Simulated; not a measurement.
Al3BSb4 as one 8-atom ordering (I-42m) on the zincblende lattice was put through the program (plane waves). The starting cell was estimated from covalent radii.

Starting structure:
```cif
data_structure
_symmetry_space_group_name_H-M 'P 1'
_symmetry_Int_Tables_number 1
_cell_length_a 7.0076
_cell_length_b 7.0076
_cell_length_c 7.0076
_cell_angle_alpha 131.810
_cell_angle_beta 131.810
_cell_angle_gamma 70.529
_cell_volume 187.32
loop_
_atom_site_label
_atom_site_type_symbol
_atom_site_fract_x
_atom_site_fract_y
_atom_site_fract_z
_atom_site_occupancy
B1 B 0.00000 0.00000 0.00000 1
Sb1 Sb 0.37500 0.37500 0.50000 1
Al1 Al 0.75000 0.25000 0.50000 1
Sb2 Sb 0.12500 0.62500 0.00000 1
Al2 Al 0.50000 0.50000 0.00000 1
Sb3 Sb 0.87500 0.87500 0.50000 1
Al3 Al 0.25000 0.75000 0.50000 1
Sb4 Sb 0.62500 0.12500 0.00000 1
```

What the program printed (shortened):
```
Functional definition: PBE
Crystal: 8 atoms, lattice volume = 187.318 Å³
Basis set: ecut = 420 eV, 3739 PW (Γ)
Bands: 44, of which v1, the nominal top of the filled ones, is band 36 counted from 1 (35 counted from 0)
Symmetry: 8 space group operations
Space group: I-42m (ITA 121)
k-points: 30 of 216 (time reversal used)
preconditioner: auto → Resta (q_TF=auto, 2.326 Å⁻¹)  ε∞=4.8  [insulator: Δε(μ)=0.263 eV  σ=0.020 eV  ℏωp=15.3 eV]
SCF 1 converged in 7 iterations: F = -27703.746168 eV  dr2 = 4.36e-8
relax step 1: F+E_penalty+E_count = -27703.74616830 eV  max|allowed force component| = 1.626e0 eV/Å  Δτ_max = 0.0000 Å  P = +13.093 GPa  Ω = 187.318 Å³
SCF 2 converged in 7 iterations: F = -27705.914387 eV  dr2 = 1.69e-7
relax step 2: F+E_penalty+E_count = -27705.91438740 eV  max|allowed force component| = 4.642e-1 eV/Å  Δτ_max = 0.1955 Å  P = +2.971 GPa  Ω = 205.060 Å³
SCF 3 converged in 6 iterations: F = -27706.073873 eV  dr2 = 3.71e-7
relax step 3: F+E_penalty+E_count = -27706.07387333 eV  max|allowed force component| = 1.692e-2 eV/Å  Δτ_max = 0.0666 Å  P = +0.813 GPa  Ω = 211.515 Å³
SCF 4 converged in 5 iterations: F = -27706.080001 eV  dr2 = 4.96e-7
relax step 4: F+E_penalty+E_count = -27706.08000126 eV  max|allowed force component| = 4.804e-2 eV/Å  Δτ_max = 0.0070 Å  P = -0.133 GPa  Ω = 214.889 Å³
SCF 5 converged in 5 iterations: F = -27706.081207 eV  dr2 = 3.58e-8
relax step 5: F+E_penalty+E_count = -27706.08120681 eV  max|allowed force component| = 6.339e-3 eV/Å  Δτ_max = 0.0054 Å  P = -0.001 GPa  Ω = 214.403 Å³
SCF 6 converged in 4 iterations: F = -27706.081221 eV  dr2 = 2.27e-9
relax step 6: F+E_penalty+E_count = -27706.08122139 eV  max|allowed force component| = 2.241e-3 eV/Å  Δτ_max = 0.0007 Å  P = +0.002 GPa  Ω = 214.394 Å³
SCF 7 converged in 6 iterations: F = -27706.092009 eV  dr2 = 1.68e-11
relax step 7: F+E_penalty+E_count = -27706.09200941 eV  max|allowed force component| = 2.422e-3 eV/Å  Δτ_max = 0.0000 Å  P = +0.045 GPa  Ω = 214.394 Å³  (SCF on a basis re-selected at this cell)
SCF 8 converged in 5 iterations: F = -27706.091993 eV  dr2 = 9.54e-10
relax step 8: F+E_penalty+E_count = -27706.09199316 eV  max|allowed force component| = 1.159e-4 eV/Å  Δτ_max = 0.0002 Å  P = +0.001 GPa  Ω = 214.560 Å³
SCF 9 converged in 5 iterations: F = -27706.092031 eV  dr2 = 2.48e-11
relax step 9: F+E_penalty+E_count = -27706.09203150 eV  max|allowed force component| = 1.148e-4 eV/Å  Δτ_max = 0.0000 Å  P = +0.001 GPa  Ω = 214.560 Å³  (SCF on a basis re-selected at this cell)
Free energy (F): -27706.092031 eV
Fermi energy:    7.196441 eV
--- Per-component energies (eV) ---
  E_band       = -798.649644
  E_kinetic    = 938.706486
  E_local      = -7689.903434
  E_nonlocal   = 1498.589140
  E_hartree    = 3482.235064
  E_xc         = -700.381935
  E_vxc        = -504.153525
  E_paw        = -19790.323089
  E_vpaw       = -2006.358317
  E_ewald      = -5445.014249
--- Stress (GPa, compression-positive) ---
        0.001116       0.000000       0.000000
        0.000000       0.001116       0.000000
        0.000000       0.000000       0.000181
  P = ⅓ Tr σ = 0.0008 GPa (0.008 kbar)
--- Relaxed structure (7 steps of the walk, 7 accepted, 2 SCFs on fresh bases) ---
  F+E_penalty+E_count = -27706.09203150 eV   max|allowed force component| = 1.148e-4 eV/Å
  cell:  # Å, volume = 214.5595 Å³
    - [-3.001091, 3.001091, 5.955654]
    - [3.001091, -3.001091, 5.955654]
    - [3.001091, 3.001091, -5.955654]
  atoms:
    - { symbol: B, position: [0.000000, 0.000000, 0.000000] }
    - { symbol: Sb, position: [0.337125, 0.337125, 0.443681] }
    - { symbol: Al, position: [0.750000, 0.250000, 0.500000] }
    - { symbol: Sb, position: [0.106557, 0.662875, 0.000000] }
    - { symbol: Al, position: [0.500000, 0.500000, 0.000000] }
    - { symbol: Sb, position: [0.893443, 0.893443, 0.556319] }
    - { symbol: Al, position: [0.250000, 0.750000, 0.500000] }
    - { symbol: Sb, position: [0.662875, 0.106557, 0.000000] }
```

Problem. Write the input file that gave this output.

Solution.
```yaml
crystal:
  # lattice and atoms as above
kpoints:
  mp_grid: { grid: [6, 6, 6] }
hamiltonian:
  xc: pbe
scf:
  occupations: { method: fermi_dirac, width: 0.02 }
relax:
  f_tol: 0.005
  cell: {}
```
The relax steps with a changing cell volume need the relax block with cell. Not every key shows in the log; this is the file that was used.

Run as `dft run input.yaml --threads 4 --pin off --max-ram 6451MiB --backend cpu --events-out ev --progress --plain --runs-dir out`. It took 37 s on 4 threads of Arm Neoverse V2 (shared host); peak host memory 0.59 GiB.

No spin polarisation and no zero-point or thermal motion; the cell was built from a prototype and may be hypothetical.
